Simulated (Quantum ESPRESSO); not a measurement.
ReSe2:

```
Re Se
1.0
     3.72076    0.00000    0.00000
    -1.86038    3.22227    0.00000
     0.00000    0.00000    6.00236
Re Se
1 2
Cartesian
  0.0000 0.0000 0.0000
  0.0000 2.1482 1.5126
  1.8604 1.0741 4.4898
```

The cell comes from a database or a generator and needn't be the stable form of this composition.

Base run:

- Program: Quantum ESPRESSO 7.5
- Functional: PBEsol
- Potentials or basis: SPMS 1.0 PBE
- Cutoff: 952 eV
- Density cutoff: 3810 eV
- k mesh: 6 × 6 × 3
- Occupations: gaussian, width 0.05 eV
- Spin: collinear spin, ferromagnetic start
- Starting moments: [3.0, 0.0, 0.0] μB
- Hubbard terms: Re d U = 5 eV

Its results: band gap on the k mesh 0.96 eV, indirect (least direct gap 1.35 eV); pressure -3.5 GPa; net moment 3.00 μB per cell; site moments Re +2.38; Se -0.05 μB; largest force 0.807 eV/Å.

After a change of settings the same cell gave: band gap on the k mesh 0.66 eV, indirect (least direct gap 1.05 eV); pressure -6.9 GPa; net moment 3.00 μB per cell; site moments Re +2.31; Se -0.02 μB; largest force 1.115 eV/Å. Which change was it?
A. functional from PBEsol to LDA
B. functional from PBEsol to PW91
C. functional from PBEsol to revPBE
D. functional from PBEsol to RPBE

A.

LDA binds more tightly than PBEsol, so the same cell stands under less pressure.

Caveats: the potentials were made for another functional, which shifts forces and pressure; spin-orbit coupling is left out, which moves the levels of the heavy elements; an odd mesh through Γ misses points on the zone boundary, where band edges often lie; this functional lacks dispersion, which binds the layers, so the pressure and a relaxed spacing across them are unreliable (some runs).

Wall time of the runs with 3 atoms in the input: PBE+U single point, 40 s; RPBE+U single point, 40 s; PW91+U single point, 41 s; revPBE+U single point, 41 s; LDA+U single point, 42 s; PBEsol+U single point, 43 s. They ran on 2 MPI ranks of Arm Neoverse V2. Launch command: `OMP_NUM_THREADS=1 mpirun -n 2 pw.x -nk 2 -in pw.in > pw.out`. This isn't a like-for-like benchmark. The hosts were shared, so the times are rough.
